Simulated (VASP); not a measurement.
Input of a VASP 6.6.1 run:

File INCAR:

```
  ALGO = Fast
  EDIFF = 1E-6
  ENCUT = 520
  GGA = PS
  ISIF = 2
  ISMEAR = 0
  LASPH = True
  LCHARG = True
  LREAL = False
  LVHAR = True
  LWAVE = False
  NELM = 100
  PREC = Accurate
  SIGMA = 0.02
```

KPOINTS

```
k-points
0
Gamma
  8 8 4
```

POSCAR

```
GaP
1.0
    3.8300000000      0.0000000000      0.0000000000
   -1.9150000000      3.3168773000      0.0000000000
    0.0000000000      0.0000000000      6.3200000000
Ga P
2 2
Direct
    0.3333333300      0.6666666700      0.0000000000
    0.6666666700      0.3333333300      0.5000000000
    0.3333333300      0.6666666700      0.3770000000
    0.6666666700      0.3333333300      0.8770000000
```

Potentials or basis: VASP PAW PBE potentials, release 64 (Ga_d, P).

Command:

```bash
$ cat potpaw_PBE.64/Ga_d/POTCAR potpaw_PBE.64/P/POTCAR > POTCAR
$ mpirun -np 1 vasp_std > vasp.out
```

Question: What does it give for the band gap on the k mesh?

Answer: 1.30 eV, direct.

Question: Estimate the pressure.

Answer: 0.1 GPa.

Question: Predict the largest force.

Answer: 0.195 eV/Å.

Stress tensor (GPa, compression positive):
```
 0.53  0.00  0.00
 0.00  0.53  0.00
 0.00  0.00 -0.66
```

Caveat: the PAW data sets were made with another functional, which shifts forces and pressure a little. Expect the measured gap to be larger: semilocal functionals such as PBEsol lack the derivative discontinuity.

Run time: the VASP run behind this (4 atoms in its input) took 28 s of wall time on one MPI rank of Intel Xeon 6975P-C (Granite Rapids). The host was shared with other jobs.
